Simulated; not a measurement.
Level of theory: DFT PBE, scalar-relativistic, plane waves, PAW. All cells share a 420 eV cutoff and Γ-centred k meshes spaced at most about 0.3 Å⁻¹ (about 0.25 or finer for metals, 2π included). No spin polarisation in the final relaxations.

All energies are static (0 K, no zero-point motion).

Two relaxed structures of ZnCd₃Te₄:

A.

```cif
data_structure
_symmetry_space_group_name_H-M 'P-4m2'
_symmetry_Int_Tables_number 115
_cell_length_a 4.5959
_cell_length_b 4.5959
_cell_length_c 13.0605
_cell_angle_alpha 90.000
_cell_angle_beta 90.000
_cell_angle_gamma 90.000
_cell_volume 275.87
loop_
_atom_site_label
_atom_site_type_symbol
_atom_site_symmetry_multiplicity
_atom_site_Wyckoff_symbol
_atom_site_fract_x
_atom_site_fract_y
_atom_site_fract_z
_atom_site_occupancy
Zn1 Zn 1 c 0.50000 0.50000 0.50000 1
Cd1 Cd 2 e 0.00000 0.00000 0.74105 1
Cd2 Cd 1 b 0.50000 0.50000 0.00000 1
Te1 Te 2 g 0.50000 0.00000 0.87051 1
Te2 Te 2 g 0.50000 0.00000 0.38901 1
```

B.

```cif
data_structure
_symmetry_space_group_name_H-M 'I4/mmm'
_symmetry_Int_Tables_number 139
_cell_length_a 6.0576
_cell_length_b 6.0576
_cell_length_c 12.0714
_cell_angle_alpha 90.000
_cell_angle_beta 90.000
_cell_angle_gamma 90.000
_cell_volume 442.95
loop_
_atom_site_label
_atom_site_type_symbol
_atom_site_symmetry_multiplicity
_atom_site_Wyckoff_symbol
_atom_site_fract_x
_atom_site_fract_y
_atom_site_fract_z
_atom_site_occupancy
Zn1 Zn 2 b 0.50000 0.50000 0.00000 1
Cd1 Cd 4 d 0.50000 0.00000 0.25000 1
Cd2 Cd 2 a 0.00000 0.00000 0.00000 1
Te1 Te 4 c 0.50000 0.00000 0.00000 1
Te2 Te 4 e 0.50000 0.50000 0.23429 1
```

Question: Which would you expect to be lower, and how large is the difference?

Answer: A is lower, by 213 meV/atom. A has Zn and Cd ordered on zinc blende sites, space group P-4m2 (No. 115), 34.5 Å³/atom and a gap of 0.64 eV on its mesh; B has Zn and Cd ordered on rock salt sites, space group I4/mmm (No. 139), 27.7 Å³/atom and no gap. Counting Te atoms around Cd and Zn (those within 1.25 times the shortest such distance or 1.15 times the sum of covalent radii, 1.27 where that leaves under three), A has Zn 4, Cd 4 and B has Zn 6, Cd 6. The lower one is the more open, so pressure narrows the difference. In A, Zn has 4 Te at 2.72 Å; around Cd on a site of symmetry 2mm lie 4 Te at 2.85–2.86 Å; Te on its first site is surrounded by 4 Cd at 2.85 Å; 2 more sites not described. In B, Zn has 2 Te at 2.83 Å and 4 Te at 3.03 Å; around Cd on a site of symmetry -4m2 lie 6 Te at 3.02–3.03 Å; Te on a site of symmetry mmm is surrounded by 4 Cd at 3.02–3.03 Å and 2 Zn at 3.03 Å; 2 more sites not described. Both come from invented guesses.

These runs have no spin–orbit coupling, which can matter for Te. Kohn–Sham gaps at this level usually fall short of measured ones. The missing spin–orbit coupling can work the other way here. Cells relaxed within their symmetry can be saddle points.

The 213 meV/atom preference for A fits the tetrahedral bonding familiar from ZnTe and CdTe. Four neighbours let cation s and p states form directed, polar-covalent bonds with Te p states, filling the bonding combinations and leaving a gap. Six-fold coordination packs the atoms more tightly but spreads the same valence electrons over longer, weaker contacts, and the broader bands probably overlap in B.

Cation size adds a further penalty. In A, small shifts of Te accommodate both Zn–Te at 2.72 Å and Cd–Te at 2.85–2.86 Å. In B, Zn is too small for its octahedral site: it draws in two Te to 2.83 Å and leaves four at 3.03 Å, which are weak contacts. The denser B is a plausible model for compressed material, as CdTe itself adopts rock salt under pressure. The comparison favours tetrahedral over octahedral coordination, but doesn't show that A's layered cation order would survive against a disordered alloy or separation into ZnTe and CdTe.

Of two of the runs behind this (PBE cell relaxation; inputs of 8 atoms), the shorter needed 5.2 min of wall time and the longer 25 min, on one thread of Intel Xeon at 2.5 GHz (Skylake/Cascade Lake). Launch command: `dft run input.yaml --threads 1 --pin off --max-ram 2560MiB --backend cpu --events-out ev --progress --plain --runs-dir out`. The hosts were shared, and the program was a development build.
